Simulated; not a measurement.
# LaRu2Si2 (ThCr2Si2 type): zero-pressure volume and bulk modulus with RPBE

One table from this session's results is given with a row withheld; the runs are named, their logs left out.

Program: an electronic-structure code. Level of theory: DFT RPBE, scalar-relativistic, plane waves, PAW. These are calculated values, not measurements.

2 further runs of the same task are left out: 1 that didn't finish, 1 set aside as unsound or not needed. Runs told in other sessions of the task aren't counted.

### Starting point

The structure is tetragonal, space group I4/mmm (No. 139). The conventional cell has a = 4.227 Å, b = 4.227 Å, c = 9.917 Å, α = 90.00°, β = 90.00°, γ = 90.00°. Around La (site symmetry 4/mmm) lie 8 Ru at 3.26 Å and 10 Si at 3.29 to 3.59 Å. Ru (site symmetry -4m2) has 4 Si at 2.39 Å in its first shell of neighbours. Around Si (site symmetry 4mm) lie 4 Ru at 2.39 Å and 1 Si at 2.73 Å and 4 La at 3.29 Å.

Structure file:

```xyz
5
Lattice="-2.1134 2.1134 4.9584 2.1134 -2.1134 4.9584 2.1134 2.1134 -4.9584" Properties=species:S:1:pos:R:3 pbc="T T T"
La    0.0000    0.0000    0.0000
Ru    0.0000    2.1134    2.4792
Ru    2.1134    0.0000    2.4792
Si    0.0000    0.0000    3.5910
Si    0.0000    0.0000    6.3257
```

At PBE, an earlier run found 1.69 GPa for this cell of 17.717 Å³/atom (8×8×8 mesh), no gap.

Set-up of the first run:

input.yaml

```yaml
crystal:
  lattice:
    - [-2.1133971154, 2.1133971154, 4.958387098]
    - [2.1133971154, -2.1133971154, 4.958387098]
    - [2.1133971154, 2.1133971154, -4.958387098]
  atoms:
    - { symbol: La, position: [0.0, 0.0, 0.0] }
    - { symbol: Ru, position: [0.75, 0.25, 0.5] }
    - { symbol: Ru, position: [0.25, 0.75, 0.5] }
    - { symbol: Si, position: [0.3621177852, 0.3621177852, 0.0] }
    - { symbol: Si, position: [0.6378822148, 0.6378822148, 0.0] }
basis:
  ecutwfc: 420
  ecutrho_ratio: 4
kpoints:
  mp_grid: { grid: [8, 8, 8] }
hamiltonian:
  xc: rpbe
scf:
  occupations: { method: gaussian, width: 0.05 }
output:
  forces: true
  stress: true
  eigenvalues: true
relax:
  f_tol: 0.02
  max_steps: 40
  cell: { stress_tol: 0.2, fix: [volume] }
```

Started as:

```
$ dft run input.yaml --threads 8 --pin off --max-ram 12288MiB --backend cpu --events-out ev --progress --plain --runs-dir out
```

Among the steps run: At the given cell; Stepping to 18.188 Å³/atom; Stepping to 18.306 Å³/atom; Volume × 0.98 of the new zero; Volume × 1.02 of the new zero; Volume × 0.96 of the new zero; Volume × 1.04 of the new zero.

One table of the session follows, with a row left open; its other results are not shown here.

It belongs to the step «Energy and pressure against volume». 

```
volume (Å³/atom)  energy (meV/atom)  pressure (GPa)
          17.574              11.10            5.09
          17.940                  ?               ?
          18.306               0.00            0.04
          18.672               2.26           -1.94
          19.038               8.69           -3.66
```

Q: Estimate the row for volume (Å³/atom) = 17.940 from the others.

Worked estimate for «energy (meV/atom)». A straight line through the neighbours (17.574, 11.10) and (18.306, 0.00) gives 11.10 + (0.00 − 11.10) × (17.940 − 17.574) / (18.306 − 17.574) = 5.55; a parabola fitted to 3 rows on both sides gives 2.95.

**Answer.** energy (meV/atom): 2.65; pressure (GPa): 2.37. In «energy (meV/atom)» the line misses by +2.90 and the parabola by +0.30.

Wall-clock times with 5 atoms in the input, where recorded: RPBE fixed-volume relaxation (7 runs), 6.6 to 7.4 s each; PBE fixed-volume relaxation, 10 s. They ran on 8 threads of Arm Neoverse V1. This isn't a like-for-like benchmark. The hosts were shared, and the program was a development build.
